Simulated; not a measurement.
input.yaml

```yaml
crystal:
  lattice:
    - [0.0, 2.3404758548, 2.3404758548]
    - [2.3404758548, 0.0, 2.3404758548]
    - [2.3404758548, 2.3404758548, 0.0]
  atoms:
    - { symbol: Cr, position: [0.0, 0.0, 0.0], spin: 0.191 }
    - { symbol: Cr, position: [0.5, 0.5, 0.5], spin: -0.191 }
hamiltonian:
  xc: pbe
  pseudopotentials:
    kind: paw
    paw:
      Cr: "pseudopotentials/Cr.paw"
basis:
  ecutwfc: 420
  fft_grid_basis: typed
kpoints:
  mp_grid: { grid: [13, 13, 13], shift: [0, 0, 0] }
magnetization:
  spin_polarized: true
scf:
  occupations: { method: fermi_dirac, width: 0.05 }
  lower_state_search: "off"
output:
  stress: true
  write_density: true
  write_potential: true
  elf: true
  volumetric_format: npy
```

Output

```
Engine: dft, x86_64-unknown-linux-gnu
Pseudopotentials: kind: paw
Pseudopotential: Cr, paw, valence charge 14, recommended cutoff 420 eV (normal) 
Functional definition: PBE
  parameter kappa = 0.804
  parameter beta = 0.06672455060314922
  exchange = pbe_x(kappa = kappa, mu = beta*pi^2/3)
  correlation = pbe_c(beta = beta)
Crystal: 2 atoms, lattice volume = 25.641 Å³
Basis set: ecut = 420 eV, 531 PW (Γ)
Bands: 19, of which v1, the nominal top of the filled ones, is band 14 counted from 1 (13 counted from 0)
Symmetry: 48 space group operations
Space group: Fm-3m (ITA 225), of the structure as read, at distance tolerance 2.9e-5 Å
Magnetic group: BNS 225.121 (UNI 1623), of the structure as read, at distance tolerance 2.9e-5 Å
k-points: 84 of 2197
Non-local potential: Cr, projectors of the file, l = 0: 3, l = 1: 2, l = 2: 3, l = 3: 1
PAW form: soft (Blöchl's): semilocal exchange-correlation on the pseudo side does not see the compensation charge
PAW one-centre angular grid: Cr, 590 points (default); XC on 64 Gauss nodes
Initial density: superposition of atomic densities (chi_scale 0.1, normalization cell)
Starting moments: Σ|m| = 0.382 μB on 2 of 2 sites
Starting magnetic order: antiferromagnet; a translation exchanges its spin sublattices: spin-degenerate at every k-point
Initial wavefunctions: pseudopotential atomic-orbital guess
Functional: x = pbe(κ = 0.804, μ = 0.2195149727645171), c = pbe(β = 0.06672455060314922)
SCF iter   1: F=—  HF=-6755.572696 eV  |F-HF|=—  |Δ(HF+E_count)|=         —  Δρ=9.70e-2 (↑9.70e-2 ↓9.70e-2)  dr2=7.83e0  dr2_m=1.51e-2  M=0.000 μB ∫|m|=0.224 μB  β_m=0.30  ethr=3.10e-3  ⟨swp⟩=3.4  Hψ=5688  notcnv=0
spin=Collinear: Kerker preconditioning applied to the charge; magnetization (m = ρ↑ − ρ↓) channel mixes plain (no charge-response kernel on spin).
SCF iter   2: F=—  HF=-6753.963901 eV  |F-HF|=—  |Δ(HF+E_count)|=    1.61e0  Δρ=4.98e-2 (↑4.98e-2 ↓4.98e-2)  dr2=2.11e0  dr2_m=5.32e-3  M=0.000 μB ∫|m|=0.240 μB  β_m=0.30  ethr=3.10e-3  ⟨swp⟩=2.2  Hψ=3544  notcnv=0  defer=16
SCF iter   3: F=—  HF=-6753.459089 eV  |F-HF|=—  |Δ(HF+E_count)|=   5.05e-1  Δρ=1.62e-2 (↑1.62e-2 ↓1.62e-2)  dr2=9.55e-2  dr2_m=7.91e-4  M=0.000 μB ∫|m|=0.271 μB  β_m=0.30  ethr=3.10e-3  ⟨swp⟩=2.7  Hψ=3243  notcnv=0  defer=16
SCF iter   4: F=—  HF=-6753.429450 eV  |F-HF|=—  |Δ(HF+E_count)|=   2.96e-2  Δρ=3.18e-3 (↑3.18e-3 ↓3.18e-3)  dr2=7.13e-3  dr2_m=7.16e-4  M=0.000 μB ∫|m|=0.264 μB  β_m=0.30  ethr=3.41e-4  ⟨swp⟩=2.4  Hψ=3672  notcnv=0  defer=16
SCF iter   5: F=—  HF=-6753.426868 eV  |F-HF|=—  |Δ(HF+E_count)|=   2.58e-3  Δρ=2.54e-3 (↑2.54e-3 ↓2.54e-3)  dr2=2.67e-3  dr2_m=3.38e-4  M=0.000 μB ∫|m|=0.265 μB  β_m=1.00  ethr=2.55e-5  ⟨swp⟩=2.0  Hψ=3083  notcnv=0  defer=16
...
SCF iter  37: F=—  HF=-6753.425299 eV  |F-HF|=—  |Δ(HF+E_count)|=   1.94e-5  Δρ=1.28e-4 (↑1.28e-4 ↓1.28e-4)  dr2=3.74e-6  dr2_m=2.25e-6  M=0.000 μB ∫|m|=0.190 μB  β_m=0.11  ethr=1.00e-12  ⟨swp⟩=4.9  Hψ=4692  notcnv=0  recentre
SCF iter  38: F=—  HF=-6753.425309 eV  |F-HF|=—  |Δ(HF+E_count)|=   9.55e-6  Δρ=8.13e-5 (↑8.13e-5 ↓8.13e-5)  dr2=1.65e-7  dr2_m=1.47e-6  M=0.000 μB ∫|m|=0.171 μB  β_m=0.42  ethr=1.00e-12  ⟨swp⟩=4.6  Hψ=4631  notcnv=0
SCF iter  39: F=—  HF=-6753.425347 eV  |F-HF|=—  |Δ(HF+E_count)|=   3.79e-5  Δρ=1.49e-4 (↑1.49e-4 ↓1.49e-4)  dr2=1.13e-5  dr2_m=3.66e-7  M=0.000 μB ∫|m|=0.087 μB  β_m=0.21  ethr=1.00e-12  ⟨swp⟩=5.6  Hψ=5597  notcnv=0  recentre
SCF iter  40: F=—  HF=-6753.425336 eV  |F-HF|=—  |Δ(HF+E_count)|=   1.06e-5  Δρ=2.01e-4 (↑2.01e-4 ↓2.01e-4)  dr2=2.01e-5  dr2_m=7.81e-7  M=0.000 μB ∫|m|=0.126 μB  β_m=0.21  ethr=1.00e-12  ⟨swp⟩=5.0  Hψ=4825  notcnv=0
SCF iter  41: F=—  HF=-6753.425351 eV  |F-HF|=—  |Δ(HF+E_count)|=   1.46e-5  Δρ=9.99e-5 (↑9.99e-5 ↓9.99e-5)  dr2=4.92e-6  dr2_m=2.36e-7  M=0.000 μB ∫|m|=0.068 μB  β_m=0.72  ethr=1.00e-12  ⟨swp⟩=5.3  Hψ=5154  notcnv=0
SCF iter  42: F=—  HF=-6753.425357 eV  |F-HF|=—  |Δ(HF+E_count)|=   6.27e-6  Δρ=3.59e-5 (↑3.59e-5 ↓3.59e-5)  dr2=7.36e-7  dr2_m=2.51e-9  M=0.000 μB ∫|m|=0.003 μB  β_m=0.86  ethr=1.00e-12  ⟨swp⟩=5.5  Hψ=5407  notcnv=0
iter 43 did not close the SCF: its close was put off for a magnetic moment that had not settled (scf_convergence_deferred on its scf_iter line)
SCF iter  43: F=-6753.425357 eV  HF=-6753.425357 eV  |F-HF|=3.88e-9  |Δ(HF+E_count)|=   1.27e-7  Δρ=4.40e-6 (↑4.40e-6 ↓4.40e-6)  dr2=6.43e-9  dr2_m=3.05e-10  M=0.000 μB ∫|m|=0.000 μB  β_m=0.93  ethr=1.00e-12  ⟨swp⟩=4.2  Hψ=8347  notcnv=0
SCF iter  44: F=-6753.425357 eV  HF=-6753.425357 eV  |F-HF|=1.82e-12  |Δ(HF+E_count)|=   1.07e-9  Δρ=6.61e-7 (↑6.61e-7 ↓6.61e-7)  dr2=1.14e-10  dr2_m=1.81e-11  M=0.000 μB ∫|m|=0.001 μB  ethr=1.00e-12  ⟨swp⟩=3.8  Hψ=7546  notcnv=0
SCF 1 converged in 44 iterations: F = -6753.425357 eV  dr2 = 1.14e-10
SCF converged after 44 iterations
Magnetization: 0.0000 μB (14.0000 up, 14.0000 down)
Absolute magnetization: 0.0006 μB (∫|ρ↑−ρ↓|, with the PAW one-centre terms)
Spin contamination: 0.0000 ħ² per cell (⟨S²⟩ above its minimum at these occupations)
Per-site moments (μB) at R_I (Å): [(0.0002667054268485109, 0.965446290105), (-0.0002667054268485109, 0.965446290105)]
Free energy (F): -6753.425357 eV
Harris-Foulkes:  -6753.425357 eV  (|F-HF|=1.82e-12)
Internal energy: -6753.401510 eV  (E = F + TS)
E sigma→0 (E₀):  -6753.413433 eV
Entropy (-TS):   -0.023847 eV (-11.924 meV/atom)
Fermi energy:    17.265881 eV
--- Per-component energies (eV) ---
  E_band       = -344.187733
  E_kinetic    = 689.178075
  E_local      = -2667.881465  (includes V_loc(G=0)·N_el)
  E_nonlocal   = 162.977934
  E_hartree    = 1156.858782
  E_xc         = -278.782444
  E_vxc        = -355.609401  (∫ρ·V_xc dr)
  E_paw        = -2394.315815  (= ΣΔE_a)
  E_vpaw       = -486.570726  (= ΣTr[D̂ρ^β])
  E_aug_tail   = 0.000665  (compensation charges beyond the density's cutoff)
  E_ewald      = -3421.437242
  E_smearing   = -0.023847  (= −TS)
  E_closure    = 0.000000  (closes the sum)
  Σ components = -6753.425357   (vs F -6753.425357, Δ=0.00e0)
--- Stress (GPa, compression-positive) ---
       -0.222281       0.000000       0.000000
        0.000000      -0.222281      -0.000000
       -0.000000      -0.000000      -0.222281
  P = ⅓ Tr σ = -0.2223 GPa (-2.223 kbar)
--- Band table (eV; the first three rows and the last of 168) ---
  k-point 0 ↑: bands = ["-54.4664", "-53.9973", "-25.9662", "-25.9662", "-25.9662", "-25.2244", "-25.2244", "-25.2244", "9.8896", "14.0862", "14.0862", "14.3408", "14.3408", "14.3408", "19.7374", "19.7374", "19.7374", "21.1098", "21.1098"]
  k-point 1 ↑: bands = ["-54.4593", "-54.0038", "-25.9587", "-25.9565", "-25.9565", "-25.2392", "-25.2364", "-25.2364", "10.0317", "14.1533", "14.1533", "14.3207", "14.4204", "14.4204", "19.6604", "19.6798", "19.6798", "20.9420", "20.9420"]
  k-point 2 ↑: bands = ["-54.4387", "-54.0233", "-25.9363", "-25.9281", "-25.9281", "-25.2821", "-25.2714", "-25.2714", "10.4481", "14.2726", "14.3528", "14.3528", "14.6541", "14.6541", "19.4476", "19.5059", "19.5059", "20.4781", "20.4781"]
  k-point 83 ↓: bands = ["-54.2370", "-54.2136", "-26.1747", "-26.1683", "-25.6838", "-25.5703", "-25.0986", "-25.0961", "13.8591", "14.1756", "14.9709", "15.1563", "16.6577", "17.3361", "17.8850", "17.9818", "18.8832", "19.1090", "20.2966"]
```

Command:

```sh
dft run input.yaml --threads 1 --pin off --max-ram 3584MiB --backend cpu --events-out ev --progress --plain --runs-dir out
```

On 1 thread of Intel(R) Xeon(R) Platinum 8259CL CPU @ 2.50GHz (Skylake/Cascade Lake) (shared host) this took about 22 s of wall time and 22 s of CPU time.
